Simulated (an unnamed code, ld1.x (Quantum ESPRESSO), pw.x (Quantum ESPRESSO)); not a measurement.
pw.x on fcc Cl: one setting changed

Potential: norm-conserving Troullier–Martins (Kleinman–Bylander form), ld1.x (Quantum ESPRESSO) 7.5, PBEsol; core [Ne], reference 3s2 3p5; waves: 3s (bound): rc 1.08 bohr; 3p (bound): rc 1.55 bohr; 3d channel at 0.4 Ry: rc 1.30 bohr; local part: the d channel; core correction: none.

The reference run (k-mesh 13³, cutoffs 170/680 Ry, Fermi–Dirac 0.01 Ry, mixing_beta 0.4, conv_thr 1e-9, no spin) gives -0.39 GPa at 19.300 Å³/atom, where all-electron LAPW gives -0.05 GPa. This run, with its own iteration cap, changes degauss to 0, a wrong or extreme entry chosen on purpose.

```
&control
  calculation='scf', prefix='x', pseudo_dir='./', outdir='./tmp', tstress=.true., disk_io='none'
/
&system
  ibrav=0, nat=1, ntyp=1, ecutwfc=170, ecutrho=680, nbnd=11,
  occupations='smearing', smearing='fd', degauss=0
/
&electrons
  conv_thr=1e-09, mixing_beta=0.4, electron_maxstep=70
/
ATOMIC_SPECIES
Cl 1.0 Cl.UPF
CELL_PARAMETERS angstrom
  0.00000000 2.12900054 2.12900054
  2.12900054 0.00000000 2.12900054
  2.12900054 2.12900054 0.00000000
ATOMIC_POSITIONS crystal
Cl 0.0000 0.0000 0.0000
K_POINTS automatic
13 13 13 0 0 0
```

```bash
pw.x < Cl.scf.in > Cl.scf.out
```

Task: How does the run end?

Result: It stops with "set_occupations: smearing requires a value for gaussian broadening (degauss)".

```
Error in routine  set_occupations (1):
      smearing requires a value for gaussian broadening (degauss)
```

Run time: one of the runs behind this took 1.6 s of wall time on one thread of Arm Neoverse V2. The host was shared, so the time is rough.
